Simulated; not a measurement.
The calculation used DFT PBE, scalar-relativistic, plane waves, PAW. All cells share a 420 eV cutoff and Γ-centred k meshes spaced about 0.3 Å⁻¹ or finer (0.25 for metals, 2π included). No spin polarisation.

Temperature and zero-point effects are left out.

Two relaxed structures of Sn3Te2:

A.

```xyz
5
Lattice="2.0609 1.1899 11.0713 -2.0609 1.1899 11.0713 0.0000 -2.3797 11.0713" Properties=species:S:1:pos:R:3 pbc="T T T"
Sn    0.0000    0.0000   19.9392
Sn    0.0000    0.0000   13.2748
Sn    0.0000    0.0000    0.0000
Te    0.0000    0.0000    7.1056
Te    0.0000    0.0000   26.1084
```

B.

```xyz
10
Lattice="4.5569 0.0000 0.0000 0.0000 4.5569 0.0000 0.0000 0.0000 15.1387" Properties=species:S:1:pos:R:3 pbc="T T T"
Sn    0.0000    2.2785    5.9876
Sn    0.0000    2.2785   12.3832
Sn    2.2785    0.0000    9.1511
Sn    2.2785    0.0000    2.7555
Sn    2.2785    2.2785    0.0000
Sn    0.0000    0.0000    0.0000
Te    0.0000    2.2785    2.7955
Te    0.0000    2.2785    9.1427
Te    2.2785    0.0000   12.3432
Te    2.2785    0.0000    5.9960
```

Question: Which would you expect to be lower, and how large is the difference?

Answer: B is lower, by 75 meV/atom. A has space group R-3m (No. 166), 32.6 Å³/atom and no gap on its mesh; B has space group P4/nmm (No. 129), 31.4 Å³/atom and no gap. Counting Te atoms around Sn (those within 1.25 times the shortest such distance or 1.15 times the sum of covalent radii; the shortest distance is added where it is long for a bond; a slash parts the counts of unlike sites), A has Sn 3/6 from 4.6 Å and B has Sn 4 from 3.6 Å/5/6. Both come from trial cells of a structure search, whose lowest cell (C2/m, 32.0 Å³/atom) lies 58 meV/atom below the lower of the two.

No dispersion correction is applied, so the spacing and binding between layers, chains or molecules are poorly described (R-3m), and this can change margins and order among such cells. These runs have no spin–orbit coupling, which can matter for Te. With atoms moved at random, B (by 58 meV/atom) fell into a lower structure. A had no clear such test and can be a saddle point. Some types were kept out of the candidates beforehand, so the set may lack a known form.

B is favoured by 75 meV/atom, probably because it keeps more of the bonding of SnTe itself. Its coordinates show rock-salt-like SnTe slabs separated by square nets of Sn. Within the slabs Sn has 5 or 6 Te neighbours, linked by the Sn p–Te p bonding typical of rock-salt SnTe, while the net atoms have only weak Te contacts at 3.6 Å.

A instead stacks Te–Sn–Sn–Sn–Te layers whose Te faces meet across a gap. Its outer Sn atoms bind 3 Te each, and the middle Sn has only Sn as near neighbours, its closest Te being non-bonding at 4.6 Å. Excess Sn thus costs A more of its Sn–Te bonding. In both cells the Sn–Sn network probably supplies the states that close the gap.

The ordering concerns these two arrangements only, and B is not the ground state even within the search. Nor does it show that Sn3Te2 would resist separation into SnTe and Sn, the outcome expected from the known phase diagram.

Wall-clock times, where recorded: PBE cell relaxation (3 runs, 5 to 10 atoms), 2.4 to 8.2 min each on one thread; PBE phonon run, 15 min on 3 threads. They ran on AMD EPYC 9R45 (Zen 5). Launch command of the longest: `dft run input.yaml --threads 3 --pin off --max-ram 7680MiB --backend cpu --events-out ev --progress --plain --runs-dir out`. The times give a sense of scale, and aren't a controlled comparison. The hosts were shared, and the program was a development build.
